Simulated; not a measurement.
Level of theory: DFT PBE, scalar-relativistic, plane waves, PAW. Settings: cutoff 420 eV, Γ-centred meshes spaced at most about 0.3 Å⁻¹, and about 0.25 Å⁻¹ or finer for metals (2π included), Gaussian smearing. No spin polarisation in the final relaxations.

All energies are static (0 K, no zero-point motion).

Two forms of In2Se3 were relaxed alike.

A.

```
In Se
1.0
     5.22626    0.00000    0.00000
    -2.61313    4.52607    0.00000
     0.00000    0.00000    5.83346
In Se
2 3
Direct
  0.33333 0.66667 0.00000
  0.66667 0.33333 0.00000
  0.33333 0.66667 0.50000
  0.66667 0.33333 0.50000
  0.00000 0.00000 0.00000
```

B.

```
In Se
1.0
     5.35734    0.00000    0.00000
     0.00000    5.35734    0.00000
     0.00000    0.00000    5.35734
In Se
2 3
Direct
  0.50000 0.50000 0.50000
  0.00000 0.00000 0.00000
  0.00000 0.50000 0.50000
  0.50000 0.00000 0.50000
  0.50000 0.50000 0.00000
```

Problem. Which form is favoured at zero pressure, and by what margin per atom?

Solution. A is lower, by 27 meV/atom. A has space group P6/mmm (No. 191), 27.6 Å³/atom and no gap on its mesh; B has space group Pm-3m (No. 221), 30.8 Å³/atom and no gap. Counting Se atoms around In (those within 1.25 times the shortest such distance or 1.15 times the sum of covalent radii; the shortest distance is added where it exceeds 1.18 times the sum of covalent radii; a slash parts the counts of unlike sites), A has In 5 and B has In 6/12 from 3.8 Å. The denser one is the lower, and pressure would at first widen the difference. Even the lower one lies +0.08 eV/atom against the reference forms of the elements (uncorrected), so neither is stable at this level. In A, In is surrounded by 5 Se at 2.92–3.02 Å and 3 In at 3.02 Å; Se on a site of symmetry -6m2 is surrounded by 2 In at 2.92 Å and 3 Se at 3.02 Å; Se on a site of symmetry 6/mmm is surrounded by 6 In at 3.02 Å. In B, In on its first site has 6 Se at 2.68 Å; around In on its second site lie 12 Se at 3.79 Å (long against covalent radii, as for large ions); around Se lie 2 In at 2.68 Å, 4 In at 3.79 Å and 8 Se at 3.79 Å. Both come from invented guesses. The part of the Crystallography Open Database at hand lists In2Se3 in space groups No. 160, 166, 169; no cell shown has one of them.

A magnetic state wasn't ruled out in cells without spin, among them P6/mmm, Pm-3m. Cells relaxed within their symmetry can be saddle points.

Of two of the runs behind this (PBE cell relaxation; inputs of 5 atoms), the shorter took 19 s of wall time and the longer 95 s, on one thread of AMD EPYC 7R13 (Zen 3). Launch command: `dft run input.yaml --threads 1 --pin off --max-ram 2560MiB --backend cpu --events-out ev --progress --plain --runs-dir out`. The hosts were shared, so the times are rough. The program was a development build.
